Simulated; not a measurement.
The cell is P (buckled honeycomb monolayer); cell and atoms were relaxed with r2SCAN. The sheet's in-plane cell has a = 3.273 Å, b = 3.273 Å (γ = 120.0°), and its outermost atoms lie 1.22 Å apart along the normal. P is surrounded by 3 P at 2.25 Å.

```xyz
2
Lattice="3.2728 0.0000 0.0000 -1.6364 2.8343 0.0000 0.0000 0.0000 26.1519" Properties=species:S:1:pos:R:3 pbc="T T F"
P     0.0000    1.8896    8.4761
P     1.6364    0.9448    9.6998
```
Periodic in the plane only; c spans the vacuum.

The questions ask for values computed with a plane-wave code on this geometry. Spin-unpolarised throughout. Whether this structure exists isn't addressed.

Problem. What gap does LDA give, and where are the band edges?

Solution. With LDA the valence top lies at k = (0.156, 0.161, 0) and the conduction bottom at Γ–M (0.72 of the way from Γ), 1.74 eV higher; the smallest vertical gap, at Γ–M (0.60 of the way from Γ), is 1.93 eV.

Problem. Estimate the gap with HSE06 on 6×6×1.

Solution. The HSE06 gap is indirect, 2.67 eV (k = (0.156, 0.161, 0) to Γ–M (0.72 of the way from Γ)), below the direct gap of 2.90 eV at Γ–M (0.60 of the way from Γ). The gap differs by +0.93 eV from LDA's.

Problem. How does the gap change from LDA to Hartree-Fock (6×6×1)?

Solution. With Hartree-Fock the valence top lies at Γ and the conduction bottom at Γ–M (0.72 of the way from Γ), 8.63 eV higher; the smallest vertical gap, at Γ–M (0.60 of the way from Γ), is 8.97 eV. The gap differs by +6.89 eV from LDA's.

Problem. Order these levels by the gap that they give, smallest first.
A. r2SCAN
B. Hartree-Fock
C. HSE06
D. LDA
E. PBE0
F. PBE

Solution. D (1.74 eV), F (1.86 eV), A (2.14 eV), C (2.67 eV), E (3.38 eV), B (8.63 eV).

Problem. What do these levels agree on?

Solution. r2SCAN covers 35 % of the step from PBE to HSE06. Among these functionals the gap stays indirect.

Where an edge lies off the special points, it is a point of the mesh or the k point where a search put PBE's edge or least direct gap, reused for the other functionals, whose own edges may lie a little apart.

Coordinates of k points refer to the reciprocal vectors of the primitive cell of the runs.

The meshes of the hybrids are coarse, so their gaps aren't converged to the digits shown.

Set aside, since their points miss a band edge that the other levels read or their mesh is too coarse: LC-ωPBE.

Cost: 8 timed runs behind this (inputs of 2 atoms) took 1.5 to 17 s of wall time each (median 6.7 s), on 2 threads of AMD EPYC 7R13 (Zen 3), plus one NVIDIA H100 GPU for 5 of the runs. For example: LDA single point, 1.5 s on 2 threads; PBE band structure, 1.8 s on 2 threads; PBE relaxation, 4 s on one NVIDIA H100 GPU, with 2 threads; r2SCAN relaxation, 9.3 s on one NVIDIA H100 GPU, with 2 threads; HSE06 single point, 9.6 s on one NVIDIA H100 GPU, with 2 threads; PBE0 single point, 10 s on one NVIDIA H100 GPU, with 2 threads. The times give a sense of scale, and aren't a controlled comparison. The hosts were shared with other jobs. The program was a development build.
